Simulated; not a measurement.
## 6 guesses for ScSi2O3 and where they end

The calculation used DFT PBE, scalar-relativistic, plane waves, PAW. Settings: cutoff 420 eV, Γ-centred meshes spaced at most about 0.3 Å⁻¹, and about 0.25 Å⁻¹ or finer for metals (2π included), Gaussian smearing. No spin polarisation in the final relaxations.

Each guess was relaxed in cell and atoms at zero pressure, within the symmetry of its start. All energies are static (0 K, no zero-point motion). Coordination counts O atoms around Sc and Si (those within 1.25 times the shortest such distance or 1.15 times the sum of covalent radii; the shortest distance is added where it is long for a bond).

```tsv
guess	made from	start group	V start (Å³/atom)	end group	V end (Å³/atom)	coordination at the end	gap on mesh (eV)	E over the lowest end (meV/atom)
1	random cell	P-62m	14.6	?	?	?	?	?
2	Zr2As3Se type	P4mm	11.3	P4mm	13.5	Sc 4, Si 4	0	282
3	NdB2Rh3 type	P6/mmm	12.0	P6/mmm	11.8	Sc 12 from 3.0 Å, Si 6 from 2.1 Å	0	1252
4	random cell	I4/mmm	9.6	I4/mmm	12.1	Sc 4, Si 2	0	1227
5	Ta2Cr3Si type	P6_3/mmc	12.3	P6_3/mmc	12.7	Sc 6, Si 3	0	194
6	Sm2GeRu3 type	R-3m	12.3	R-3m	13.2	Sc 6, Si 3	0	0
```

Guess 1 as it starts:

```cif
data_structure
_symmetry_space_group_name_H-M 'P-62m'
_symmetry_Int_Tables_number 189
_cell_length_a 4.2124
_cell_length_b 4.2124
_cell_length_c 5.7046
_cell_angle_alpha 90.000
_cell_angle_beta 90.000
_cell_angle_gamma 120.000
_cell_volume 87.66
loop_
_atom_site_label
_atom_site_type_symbol
_atom_site_symmetry_multiplicity
_atom_site_Wyckoff_symbol
_atom_site_fract_x
_atom_site_fract_y
_atom_site_fract_z
_atom_site_occupancy
Sc1 Sc 1 b 0.00000 0.00000 0.50000 1
Si1 Si 2 d 0.33333 0.66667 0.50000 1
O1 O 3 g 0.41409 0.00000 0.50000 1
```

Q: Predict the end of this guess and its energy over the lowest end.

A: It ends in space group P-62m (No. 189), with a = 5.757 Å, c = 2.801 Å, 13.4 Å³/atom and no gap. It lies 0.44 eV/atom over the lowest end, above guess 2 and below guess 4. Counting O atoms around Sc and Si, this end has Sc 3, Si 3 and the lowest (guess 6) has Sc 6, Si 3.

Space group P-62m (No. 189). a = 5.757 Å, b = 5.757 Å, c = 2.801 Å, α = 90.00°, β = 90.00°, γ = 120.00°
| atom | site | symmetry | x | y | z |
| --- | --- | --- | --- | --- | --- |
| Sc | 1b | -62m | 0.0000 | 0.0000 | 0.5000 |
| Si | 2d | -6.. | 0.3333 | 0.6667 | 0.5000 |
| O | 3g | m2m | 0.3529 | 0.0000 | 0.5000 |

Formation energies are uncorrected and refer to the elements' standard structures at the same level (O₂ as a molecule).

Q: Is the lowest end bound against the elements?

A: Yes: its formation energy is −1.83 eV/atom. It lies below the elements, which doesn't yet make it stable against other compounds or structures.

Weakly bound directions are ill-defined at this level, which has no dispersion term (P4mm), and this can change margins and order among such cells. In R-3m, P4mm, P-62m, I4/mmm, P6/mmm an odd number of electrons in the primitive cell allows no gap without spin; a larger cell or a magnetic state could open one. A magnetic state wasn't ruled out in cells without spin, among them R-3m, P6_3/mmc. Cells relaxed within their symmetry can be saddle points. A lower structure may well exist outside this small set. Some candidate types were left out of the draw beforehand, so a known form may be missing.

Run times: 6 of the runs behind this (PBE cell relaxation; inputs of 6 to 12 atoms) took 47 s to 5 min of wall time each (median 2.5 min), on one thread of Intel Xeon Platinum 8259CL (Skylake/Cascade Lake). Launch command: `dft run input.yaml --threads 1 --pin off --max-ram 2560MiB --backend cpu --events-out ev --progress --plain --runs-dir out`. The hosts were shared, and the program was a development build.
